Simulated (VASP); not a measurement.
Wanted: the native input for a VASP 6.6.1 run.

| Item | Value |
| --- | --- |
| Task | relaxation of cell and atoms |
| Functional | PBE |
| Potentials or basis | VASP PAW PBE potentials, release 64 (Ga_d, Sn_d, Se) |
| Cutoff | 520 eV |
| k mesh | 10 × 10 × 6 |
| Occupations | gaussian, width 0.1 eV |
| Spin | no spin polarisation |
| Further INCAR settings | ALGO = Normal; EDIFF = 1e-06; IBRION = 2; EDIFFG = -0.01; NSW = 90; ISIF = 3 |

The structure of Ga2SnSe lies in POSCAR:

```
Ga2SnSe
1.0
    3.4693252900     -1.9360000000      0.0000000000
    3.4693252900      1.9360000000      0.0000000000
   -0.0303099300      0.0000000000      7.4929125400
Ga Sn Se
2 1 1
Direct
    0.3356516100      0.3356516100      0.2278348900
    0.6674476900      0.6674476900      0.7455643900
    0.9976331700      0.9976331700      0.9648015500
    0.6676241100      0.6676241100      0.4126821400
```

The cell was built by a generator and needn't be a form met in nature.

One way to write it, as run:

INCAR

```
SYSTEM = Ga2SnSe
  PREC = Accurate
  ENCUT = 520
  EDIFF = 1E-6
  ISMEAR = 0
  SIGMA = 0.1
  LREAL = .False.
  LASPH = .True.
  NELM = 120
  ALGO = Normal
  ISIF = 3
  LWAVE = .False.
  LCHARG = .False.
  GGA = PE
  IBRION = 2
  NSW = 90
  EDIFFG = -0.01
  KPAR = 4
```

KPOINTS

```
regular mesh
0
Gamma
  10 10 6
  0 0 0
```

Potentials or basis: VASP PAW PBE potentials, release 64 (Ga_d, Sn_d, Se).

Launch:

```sh
$ cat potpaw_PBE.64/Ga_d/POTCAR potpaw_PBE.64/Sn_d/POTCAR potpaw_PBE.64/Se/POTCAR > POTCAR
$ mpirun -np 4 vasp_std > vasp.out
```

It gave:

| Quantity | Value |
| --- | --- |
| Relaxed volume | 25.54 Å³/atom |
| Relaxed cell | a = 4.055 Å, b = 4.055 Å, c = 7.368 Å, α = 90.14°, β = 90.14°, γ = 57.51° |
| Space group after relaxing (to 0.05 Å) | Cm (No. 8) |
| Energy gained by relaxing | 3.5 meV/atom |
| Ionic steps | 26 |
| Pressure after relaxing | 0.0 GPa |
| Largest force after relaxing | 0.007 eV/Å |
| Band gap on the k mesh | none (metal or under the smearing width) |

It took 17 min on 4 MPI ranks on Intel(R) Xeon(R) Platinum 8488C (Sapphire Rapids), with other jobs on the host, peak memory 0.58 GiB a rank.
